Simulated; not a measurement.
# Sb2Pd: a short molecular-dynamics run

A trajectory of Sb2Pd, a defect cell with 12 atoms that was not relaxed first: 40 steps of 1 fs at constant energy, with velocities drawn for 100 K.

Method: DFT PBE, plane waves, PAW, scalar-relativistic, no spin polarisation.

### Step 1. The system as given

The cell holds 12 atoms (Pd4Sb8): a = 6.385 Å, b = 6.423 Å, c = 6.508 Å, α = 91.82°, β = 91.19°, γ = 90.10°.

As a file:

```xyz
12
Lattice="6.3848 -0.0061 -0.0670 -0.0061 6.4226 -0.1026 -0.0670 -0.1026 6.5064" Properties=species:S:1:pos:R:3 pbc="T T T"
Pd    0.0364    6.3088   -0.1007
Pd    3.2106    6.2736    3.0195
Pd    3.3972    3.2046    6.2789
Sb    0.3190    3.0970    3.1199
Sb    2.2714    2.5807    2.5169
Sb    0.8636    3.9191    5.9487
Sb    5.5361    0.4626    3.6175
Sb    3.9266    5.8381    0.6714
Pd    3.9206    3.9621    3.8563
Sb    5.5602    2.5624    0.5513
Sb    0.5520    5.6305    2.3990
Sb    2.3289    0.5849    5.7841
```

### Step 2. Molecular dynamics

File input.yaml:

```yaml
crystal:
  lattice:
    - [6.384784, -0.006058, -0.067013]
    - [-0.006058, 6.422574, -0.102559]
    - [-0.067013, -0.102559, 6.506389]
  atoms:
    - { symbol: Pd, position: [0.006637, 0.982286, 7.2e-05] }
    - { symbol: Pd, position: [0.50887, 0.985028, 0.484853] }
    - { symbol: Pd, position: [0.54284, 0.515102, 0.978741] }
    - { symbol: Sb, position: [0.05555, 0.490052, 0.487811] }
    - { symbol: Sb, position: [0.360303, 0.408491, 0.396987] }
    - { symbol: Sb, position: [0.14557, 0.625118, 0.925641] }
    - { symbol: Sb, position: [0.873092, 0.081895, 0.566276] }
    - { symbol: Sb, position: [0.617154, 0.911563, 0.123912] }
    - { symbol: Pd, position: [0.62104, 0.627217, 0.60897] }
    - { symbol: Sb, position: [0.872279, 0.401387, 0.100048] }
    - { symbol: Sb, position: [0.091314, 0.882884, 0.383569] }
    - { symbol: Sb, position: [0.374252, 0.1057, 0.89451] }
kpoints:
  mp_grid: { grid: [3, 3, 2] }
magnetization:
  spin_polarized: false
scf:
  occupations: { method: cold, width: 0.15 }
hamiltonian:
  pseudopotentials: { kind: paw }
  xc: pbe
basis:
  ecutwfc: 420
md:
  timestep: 1.0
  n_steps: 40
  ensemble: nve
  temperature: 100.0
  initial_velocities: maxwell_boltzmann
  seed: 212380
```

On the command line:

```sh
$ dft run input.yaml --threads 2 --pin off --max-ram 2560MiB --backend cpu --events-out ev --progress --plain --runs-dir out
```

Log, cut to the lines that bear on the results:

```text
Warning: md: disabling space-group detection — thermal motion breaks the input geometry's symmetry, so no spatial operation reduces the k-mesh or symmetrises the density; time reversal is kept, so that k and −k are solved as one point where they differ and the mesh holds both, and exact [...]
Warning: RAYON_NUM_THREADS=2 ignored (pool sized by the plan → 2); use --threads N
[...]
Pseudopotentials: kind: paw
Pseudopotential: Pd, paw, valence charge 18, recommended cutoff 420 eV (normal), Pd.paw
Pseudopotential: Sb, paw, valence charge 15, recommended cutoff 420 eV (normal), Sb.paw
Functional definition: PBE
[...]
Crystal: 12 atoms, lattice volume = 266.710 Å³
Basis set: ecut = 420 eV, 5211 PW (Γ), exchange–correlation on 90×90×90 points (8 copies of the dense FFT grid, shifted against one another)
Bands: 116, of which v1, the nominal top of the filled ones, is band 96 counted from 1 (95 counted from 0)
Symmetry: 1 space group operations
k-points: 10 of 18 (time reversal used)
[...]
SCF iter   1: F=—  HF=-79758.382785 eV  |F-HF|=—  |Δ(HF+E_count)|=         —  Δρ=4.65e-3  dr2=4.09e-2  ethr=1.77e-3  ⟨swp⟩=7.2  Hψ=4678  notcnv=0  defer=24
[...]
md step     0: t =     0.00 fs  T =   100.0 K  F+E_penalty+E_count = -79758.37791607 eV  E_kin = 0.142186 eV  conserved = -79758.23573007 eV  (8 SCF iters)
[...]
md step    10: t =    10.00 fs  T =  2506.2 K  F+E_penalty+E_count = -79761.80413921 eV  E_kin = 3.563451 eV  conserved = -79758.24068810 eV  (6 SCF iters)
[...]
md step    30: t =    30.00 fs  T =  6556.6 K  F+E_penalty+E_count = -79767.56317054 eV  E_kin = 9.322497 eV  conserved = -79758.24067330 eV  (7 SCF iters)
[...]
md step    39: t =    39.00 fs  T =  6463.5 K  F+E_penalty+E_count = -79767.43039590 eV  E_kin = 9.190203 eV  conserved = -79758.24019335 eV  (3 SCF iters)
[...]
md step    40: t =    40.00 fs  T =  6408.8 K  F+E_penalty+E_count = -79767.35260812 eV  E_kin = 9.112435 eV  conserved = -79758.24017335 eV  (7 SCF iters)
SCF converged after 7 iterations
Stability not checked: this state was not tested for a lower state beside it, because cold or Methfessel-Paxton smearing, or corrected tetrahedra, fill the levels in a way that the test cannot read (fill_not_monotonic; see scf.lower_state_search)
Free energy (F): -79767.352608 eV
[...]
E sigma→0 (E₀):  -79767.351798 eV
Entropy (-TS):   -0.002431 eV (-0.203 meV/atom)
Fermi energy:    13.983413 eV
Step filling:    the computed levels leave a gap of 0.0435 eV = 0.3 smearing widths at the electron count; against every level under it full and every level over it empty, smearing changes F+E_penalty+E_count by -4.137 meV and its σ→0 estimate by -3.327 meV
[...]
--- Forces (eV/Å), atoms counted from 1 ---
  atom   1  Pd     0.55319610     0.50503301    -0.02133201
  atom   2  Pd     0.30624917     0.54519995     0.07008631
  atom   3  Pd     1.60204075    -1.01648697     0.44689366
  atom   4  Sb     2.38504205     0.00190966    -1.09535227
  atom   5  Sb    -0.89936599    -0.13020938    -0.26018619
  atom   6  Sb    -1.60814022     1.24727921    -0.62275598
  atom   7  Sb     0.64283752    -1.76868529     0.40300945
  atom   8  Sb    -0.82685744    -0.23983147    -0.19322025
[...]
--- MD trajectory: 40 steps, t = 0.0 → 40.0 fs ---
  final state: T = 6408.8 K   F+E_penalty+E_count = -79767.35260812 eV   E_kin = 9.112435 eV
  conserved energy: peak-to-peak 6.239e-3 eV (5.199e-4 eV/atom) over 40.0 fs
```

Run time: 2.1 min. Hardware: 2 threads of an x86-64 CPU, shared host; peak memory 0.96 GiB.

### Step 3. What the atoms did

The trajectory, every 3 steps (energies from step 0); msd is the mean square displacement from the start, the centre of mass held:

```tsv
time (fs)	T (K)	potential energy change (meV/atom)	total energy change (meV/atom)	msd Sb (Å²)	msd Pd (Å²)
0.0	100	0.0	0.00	0.000	0.000
3.0	418	-37.7	-0.07	0.000	0.000
6.0	1162	-126.0	-0.22	0.000	0.000
9.0	2154	-243.8	-0.37	0.002	0.000
12.0	3205	-368.4	-0.47	0.004	0.001
15.0	4175	-483.4	-0.52	0.009	0.001
18.0	4989	-579.9	-0.52	0.016	0.002
21.0	5624	-655.0	-0.50	0.026	0.004
24.0	6084	-709.5	-0.47	0.040	0.006
27.0	6388	-745.5	-0.44	0.057	0.008
30.0	6557	-765.4	-0.41	0.077	0.011
33.0	6613	-772.2	-0.39	0.100	0.015
36.0	6578	-768.0	-0.38	0.126	0.019
39.0	6464	-754.4	-0.37	0.155	0.025
40.0	6409	-747.9	-0.37	0.166	0.026
```

time (fs), T (K) and a bar:
```
      0.0        100 
      2.0        258 #
      3.0        418 #
      5.0        876 ####
      7.0       1475 ######
      9.0       2154 #########
     10.0       2506 ###########
     12.0       3205 ##############
     14.0       3867 #################
     16.0       4466 ####################
     17.0       4738 #####################
     19.0       5221 ########################
     21.0       5624 #########################
     23.0       5949 ###########################
     24.0       6084 ############################
     26.0       6303 #############################
     28.0       6458 #############################
     30.0       6557 ##############################
     31.0       6587 ##############################
     33.0       6613 ##############################
     35.0       6599 ##############################
     37.0       6548 ##############################
     38.0       6510 ##############################
     40.0       6409 #############################
```

Pair distribution over the second half of the run:

```tsv
r (Å)	g Sb–Sb	g Pd–Sb	g Pd–Pd
0.68	0.00	0.00	0.00
0.84	0.00	0.00	0.00
1.00	0.00	0.00	0.00
1.16	0.00	0.00	0.00
1.32	0.00	0.00	0.00
1.48	0.00	0.00	0.00
1.64	0.00	0.00	0.00
1.80	0.00	0.00	0.00
1.96	0.00	0.00	0.00
2.12	0.00	0.00	0.00
2.28	0.00	0.09	0.00
2.44	0.04	2.52	0.00
2.60	0.76	4.44	4.02
2.76	2.16	3.30	2.24
2.92	1.61	0.47	0.00
3.08	0.13	0.00	0.00
```

First peaks of g(r) (not always the tallest), and, where a minimum follows, the mean number of second-named atoms round a first-named one up to the next minimum:

```tsv
pair	peak (Å)	height	minimum (Å)	neighbours
Pd–Sb	2.68	4.7	-	-
Pd–Pd	2.68	4.8	-	-
```

### Step 4. Frames from the trajectory

Positions (Å) and forces (eV/Å):

```xyz
12
Lattice="6.385 -0.006 -0.067 -0.006 6.423 -0.103 -0.067 -0.103 6.506" Properties=species:S:1:pos:R:3:forces:R:3 pbc="T T T" time_fs=5.0 T=876 dE=-1.1056
Pd    0.033    6.311   -0.107   -0.888    1.678   -0.248
Pd    3.209    6.274    3.019   -2.861    1.180    0.652
Pd    3.387    3.206    6.281   -3.071    0.189    0.474
Sb    0.301    3.093    3.135  -14.950    2.622    5.696
Sb    2.288    2.576    2.512   15.529   -4.433   -4.801
Sb    0.869    3.918    5.948    1.918    0.501   -1.502
Sb    5.531    0.465    3.631   -5.549    5.093    7.186
Sb    3.936    5.832    0.670    2.254   -2.617    0.550
Pd    3.921    3.962    3.849    0.896   -0.152    0.090
Sb    5.559    2.562    0.550    0.295   -3.230    0.583
Sb    0.559    5.626    2.394    7.702   -3.269   -5.725
Sb    2.328    0.599    5.777   -1.275    2.439   -2.955
12
Lattice="6.385 -0.006 -0.067 -0.006 6.423 -0.103 -0.067 -0.103 6.506" Properties=species:S:1:pos:R:3:forces:R:3 pbc="T T T" time_fs=10.0 T=2506 dE=-3.4262
Pd    0.027    6.318   -0.115   -0.761    1.618   -0.256
Pd    3.200    6.277    3.021   -2.771    1.152    0.552
Pd    3.370    3.207    6.285   -2.733    0.087    0.497
Sb    0.253    3.094    3.161  -10.492    1.516    4.197
Sb    2.335    2.562    2.498   10.798   -3.227   -3.496
Sb    0.879    3.919    5.945    1.677    0.561   -1.388
Sb    5.516    0.477    3.660   -4.133    3.776    6.061
Sb    3.949    5.821    0.670    1.873   -2.322    0.328
Pd    3.923    3.963    3.843    0.904   -0.068    0.232
Sb    5.558    2.556    0.551    0.308   -3.059    0.478
Sb    0.582    5.615    2.378    6.347   -2.128   -4.608
Sb    2.324    0.618    5.764   -1.018    2.095   -2.596
12
Lattice="6.385 -0.006 -0.067 -0.006 6.423 -0.103 -0.067 -0.103 6.506" Properties=species:S:1:pos:R:3:forces:R:3 pbc="T T T" time_fs=15.0 T=4175 dE=-5.8004
Pd    0.019    6.328   -0.122   -0.602    1.524   -0.275
Pd    3.185    6.283    3.023   -2.571    1.087    0.418
Pd    3.347    3.208    6.290   -2.240   -0.072    0.534
Sb    0.184    3.098    3.196   -6.168    0.550    2.651
Sb    2.404    2.542    2.477    6.168   -2.100   -2.202
Sb    0.891    3.920    5.938    1.298    0.631   -1.231
Sb    5.492    0.496    3.700   -2.489    2.224    4.688
Sb    3.967    5.805    0.671    1.410   -1.963    0.098
Pd    3.928    3.962    3.836    0.900    0.074    0.409
Sb    5.558    2.544    0.552    0.323   -2.786    0.316
Sb    0.617    5.600    2.352    4.692   -0.846   -3.234
Sb    2.319    0.642    5.746   -0.721    1.678   -2.173
12
Lattice="6.385 -0.006 -0.067 -0.006 6.423 -0.103 -0.067 -0.103 6.506" Properties=species:S:1:pos:R:3:forces:R:3 pbc="T T T" time_fs=20.0 T=5433 dE=-7.5881
Pd    0.010    6.341   -0.131   -0.411    1.399   -0.292
Pd    3.165    6.292    3.027   -2.224    0.988    0.274
Pd    3.319    3.210    6.296   -1.608   -0.278    0.565
Sb    0.103    3.103    3.236   -3.064    0.019    1.427
Sb    2.485    2.517    2.452    2.831   -1.317   -1.284
Sb    0.907    3.923    5.930    0.798    0.716   -1.055
Sb    5.463    0.520    3.749   -1.094    0.847    3.405
Sb    3.987    5.786    0.672    0.904   -1.582   -0.100
Pd    3.934    3.962    3.831    0.841    0.260    0.610
Sb    5.559    2.526    0.554    0.333   -2.426    0.134
Sb    0.661    5.583    2.320    3.127    0.148   -1.962
Sb    2.312    0.668    5.723   -0.433    1.227   -1.724
12
Lattice="6.385 -0.006 -0.067 -0.006 6.423 -0.103 -0.067 -0.103 6.506" Properties=species:S:1:pos:R:3:forces:R:3 pbc="T T T" time_fs=25.0 T=6202 dE=-8.6812
Pd    0.001    6.358   -0.140   -0.193    1.243   -0.290
Pd    3.139    6.302    3.031   -1.721    0.867    0.148
Pd    3.288    3.210    6.303   -0.860   -0.507    0.582
Sb    0.016    3.108    3.279   -1.065   -0.130    0.527
Sb    2.572    2.490    2.424    0.772   -0.830   -0.746
Sb    0.923    3.927    5.919    0.206    0.827   -0.886
Sb    5.432    0.545    3.805   -0.133   -0.196    2.352
Sb    4.008    5.763    0.673    0.392   -1.201   -0.239
Pd    3.942    3.963    3.827    0.646    0.485    0.822
Sb    5.560    2.503    0.556    0.346   -2.019   -0.028
Sb    0.712    5.567    2.285    1.799    0.692   -0.968
Sb    2.304    0.697    5.697   -0.190    0.771   -1.275
12
Lattice="6.385 -0.006 -0.067 -0.006 6.423 -0.103 -0.067 -0.103 6.506" Properties=species:S:1:pos:R:3:forces:R:3 pbc="T T T" time_fs=30.0 T=6557 dE=-9.1853
Pd   -0.010    6.378   -0.150    0.046    1.052   -0.252
Pd    3.110    6.315    3.036   -1.102    0.753    0.062
Pd    3.254    3.210    6.312   -0.034   -0.722    0.578
Sb   -0.073    3.113    3.322    0.268   -0.067   -0.136
Sb    2.660    2.462    2.394   -0.339   -0.523   -0.473
Sb    0.941    3.933    5.906   -0.429    0.958   -0.747
Sb    5.401    0.571    3.866    0.407   -0.924    1.542
Sb    4.031    5.738    0.673   -0.089   -0.844   -0.297
Pd    3.952    3.965    3.825    0.217    0.758    1.024
Sb    5.562    2.477    0.558    0.374   -1.601   -0.140
Sb    0.766    5.552    2.247    0.692    0.822   -0.304
Sb    2.296    0.728    5.669   -0.012    0.338   -0.857
12
Lattice="6.385 -0.006 -0.067 -0.006 6.423 -0.103 -0.067 -0.103 6.506" Properties=species:S:1:pos:R:3:forces:R:3 pbc="T T T" time_fs=35.0 T=6599 dE=-9.2457
Pd   -0.020    6.399   -0.160    0.293    0.818   -0.167
Pd    3.078    6.329    3.040   -0.413    0.657    0.029
Pd    3.220    3.208    6.321    0.813   -0.900    0.541
Sb   -0.162    3.118    3.366    1.279    0.037   -0.627
Sb    2.748    2.432    2.364   -0.772   -0.315   -0.357
Sb    0.957    3.940    5.892   -1.052    1.100   -0.670
Sb    5.370    0.594    3.930    0.624   -1.433    0.935
Sb    4.053    5.711    0.673   -0.501   -0.514   -0.270
Pd    3.962    3.968    3.826   -0.543    1.115    1.199
Sb    5.565    2.447    0.560    0.405   -1.190   -0.153
Sb    0.822    5.538    2.209   -0.226    0.681    0.033
Sb    2.287    0.759    5.638    0.094   -0.056   -0.492
12
Lattice="6.385 -0.006 -0.067 -0.006 6.423 -0.103 -0.067 -0.103 6.506" Properties=species:S:1:pos:R:3:forces:R:3 pbc="T T T" time_fs=40.0 T=6409 dE=-8.9747
Pd   -0.029    6.423   -0.171    0.553    0.505   -0.021
Pd    3.045    6.345    3.045    0.306    0.545    0.070
Pd    3.188    3.204    6.332    1.602   -1.016    0.447
Sb   -0.249    3.123    3.408    2.385    0.002   -1.095
Sb    2.835    2.402    2.333   -0.899   -0.130   -0.260
Sb    0.971    3.950    5.877   -1.608    1.247   -0.623
Sb    5.340    0.615    3.996    0.643   -1.769    0.403
Sb    4.075    5.683    0.672   -0.827   -0.240   -0.193
Pd    3.971    3.974    3.829   -1.681    1.597    1.375
Sb    5.569    2.415    0.561    0.400   -0.741   -0.071
Sb    0.877    5.526    2.170   -1.013    0.401    0.150
Sb    2.279    0.790    5.607    0.139   -0.402   -0.181
```

### Step 5. What came out

| quantity | value |
| --- | --- |
| length | 40 steps of 1 fs |
| temperature, first and last step | 100 and 6409 K |
| temperature, second half | mean 6325 K, from 5433 to 6613 K |
| potential energy, second half | -738 meV/atom from the start |
| largest change of the total energy | 0.52 meV/atom |
| mean square displacement, second half | Sb 0.083, Pd 0.013 Å² |

The temperature starts at 100 K and averages 6325 K in the second half, where it ranges from 5433 to 6613 K; the start was no minimum (force components up to 17.8 eV/Å), and the potential energy that it sheds (738 meV/atom) turns into motion. The total energy strays from its start by at most 0.52 meV/atom, under 0.1 % of the mean kinetic energy, so a step of 1 fs is short enough over this time. The farthest move is 0.64 Å, against a mean nearest distance of 2.4 Å at the start: no atom has changed site so far. Averages from a run of 40 fs with 12 atoms are rough. The k-mesh is coarse.
